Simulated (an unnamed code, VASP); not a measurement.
## One calculation of SnS, two programs

```
CELL_PARAMETERS angstrom
3.66318 0.00000 0.00000
0.00000 3.66318 0.00000
0.00000 0.00000 3.66318
ATOMIC_POSITIONS crystal
Sn 0.00000 0.00000 0.00000
S 0.50000 0.50000 0.50000
```

The cell was built by a generator and needn't be a form met in nature.

Alike in both runs: task band structure; functional LDA; k mesh 5 × 5 × 5; occupations fermi-dirac, width 0.05 eV; spin-orbit coupling, no magnetisation.

|  | VASP | unnamed code |
| --- | --- | --- |
| version | VASP 6.6.1 | unnamed code |
| potentials or method | VASP PAW LDA potentials, release 64 (Sn_d, S) | unnamed-code PAW |
| plane-wave cutoff (eV) | 520 | 420 |
| valence electrons in the cell | 20 | 20 |

```tsv
	VASP	unnamed code	unnamed code less VASP
gap on the k mesh at the Fermi level (eV)	none	none	-
pressure (GPa)	-9.1	-9.0	+0.01
```

A gap of «none» marks a metal or a gap that the smearing closes.

Caveats: the PAW data sets come from PBE, with cores solved anew for the run's functional, which leaves a small shift of forces and pressure (unnamed code).

How long it took:

|  | VASP | unnamed code |
| --- | --- | --- |
| wall time | not given | 8.7 s |
| run on | 1 core | 2 threads |
| processor | AMD EPYC 7R43 (Zen 3) | Arm Neoverse V1 |
| launch command | `mpirun -np 1 vasp_ncl > vasp.out` | `dft run input.yaml --threads 2 --pin off --max-ram 5632MiB --backend cpu --events-out ev --progress --plain --runs-dir out` |

Each time is that of a single run on a shared host, so it is rough. A time includes anything else that the run computed. The unnamed code was a development build.
